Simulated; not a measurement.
**4 guesses for Al2Si3N and where they end**

Method: DFT PBE, scalar-relativistic, plane waves, PAW. Settings: cutoff 420 eV, Γ-centred meshes spaced at most about 0.3 Å⁻¹, and about 0.25 Å⁻¹ or finer for metals (2π included), Gaussian smearing. Collinear spin in cells that started with moments and kept them past the coarse steps, no spin elsewhere.

Each guess was relaxed in cell and atoms at zero pressure, within the symmetry of its start. Temperature and zero-point effects are left out. Coordination counts Al or Si atoms around N (for each partner element, those within 1.25 times its shortest distance or 1.15 times the sum of covalent radii, where it is the nearest in units of that sum or under 1.3; the shortest distance is added where it exceeds 1.18 times the sum of covalent radii).

| guess | made from | start group | V start (Å³/atom) | end group | V end (Å³/atom) | coordination at the end | gap on mesh (eV) | largest moment (μB) | E over the lowest end (meV/atom) |
| --- | --- | --- | --- | --- | --- | --- | --- | --- | --- |
| 1 | CeAl3Pt2 type | P6/mmm | 14.5 | P6/mmm | 15.7 | N 6 from 2.7 Å | 0 | 0.8 | 409 |
| 2 | random cell | P6/mmm | 17.2 | P6/mmm | 15.6 | N 6 from 2.4 Å | 0 | - | 259 |
| 3 | random cell | P6mm | 17.8 | P6mm | 15.0 | N 1 | 0 | - | 0 |
| 4 | Ce2Fe3Rh type | R-3m | 12.7 | ? | ? | ? | ? | ? | ? |

Guess 4 as it starts:

```
Al Si N
1.0
     2.31361    1.33576    4.11020
    -2.31361    1.33576    4.11020
     0.00000   -2.67153    4.11020
Al Si N
2 3 1
Direct
  0.87858 0.87858 0.87858
  0.12142 0.12142 0.12142
  0.50000 0.00000 0.50000
  0.50000 0.50000 0.00000
  0.00000 0.50000 0.50000
  0.50000 0.50000 0.50000
```

Task: Fill in the missing row: what does this guess relax into, and where does it rank?

Result: It ends in space group R-3m (No. 166), with a = 5.753 Å, c = 9.083 Å, 14.5 Å³/atom and no gap, without spin. It lies 76 meV/atom over the lowest end, above guess 3 and below guess 2. Counting Al or Si atoms around N, this end has N 6 from 2.2 Å and the lowest (guess 3) has N 1.

```
CELL_PARAMETERS angstrom
2.87629 1.66062 3.02773
-2.87629 1.66062 3.02773
0.00000 -3.32125 3.02773
ATOMIC_POSITIONS crystal
Al 0.86749 0.86749 0.86749
Al 0.13251 0.13251 0.13251
Si 0.50000 0.00000 0.50000
Si 0.50000 0.50000 0.00000
Si 0.00000 0.50000 0.50000
N 0.50000 0.50000 0.50000
```

Energies over the elements count from the elements' standard structures at the same level (N₂ as a molecule), with no fitted energy shifts.

Task: Is the lowest end bound against the elements?

Result: No: its formation energy is +0.51 eV/atom. It can't be a ground state, since the elements alone are lower.

The magnetic state reached may not be the lowest. Cells relaxed within their symmetry can be saddle points. A lower structure may well exist outside this small set. Some structure types and database cells were kept out of the candidates from the start, so a known form may be missing.

Cost: 4 of the runs behind this (PBE cell relaxation; inputs of 6 atoms) took 54 s to 2.4 min of wall time each, on one thread of Arm Neoverse V1. Launch command: `dft run input.yaml --threads 1 --pin off --max-ram 2560MiB --backend cpu --events-out ev --progress --plain --runs-dir out`. The hosts were shared with other jobs. The program was a development build.
